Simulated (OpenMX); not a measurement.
**ZrAs in OpenMX: the effect of dispersion**

The system is ZrAs.

```
Zr As
1.0
     3.10380    0.00000    0.00000
    -1.55190    2.68797    0.00000
     0.00000    0.00000    5.40108
Zr As
1 1
Direct
  0.00000 0.00000 0.00000
  0.00000 0.00000 0.50000
```

The cell was built by a generator and needn't be a form met in nature.

Alike in all runs:

```yaml
Program: OpenMX 3.8.5
Task: single point
Functional: PBE
Potentials_or_basis: OpenMX 2013 PBE set, Zr7.0-s3p2d2, As7.0-s3p2d2, grid cutoff 500 Ry
k_mesh: 7 × 7 × 5
Occupations: fermi-dirac, width 0.05 eV
Spin: no spin polarisation
```

```tsv
dispersion	pressure (GPa)
none	?
D3	-1.7
D3(BJ)	-2.7
D4	-1.3
```

Problem. What does the run with dispersion none give?

Solution. Pressure 0.7 GPa.

Caveats: the basis of atomic orbitals isn't converged, which shifts pressures, moduli and gaps; pairwise dispersion overbinds metals, which lowers pressure and volume (some runs).

Wall times with 2 atoms in the input: PBE+D3 single point, 75 s; PBE+D3(BJ) single point, 75 s; PBE single point, 76 s; PBE+D4 single point, 76 s. They ran on one thread of Arm Neoverse V1. This isn't a like-for-like benchmark. The hosts were shared with other jobs.
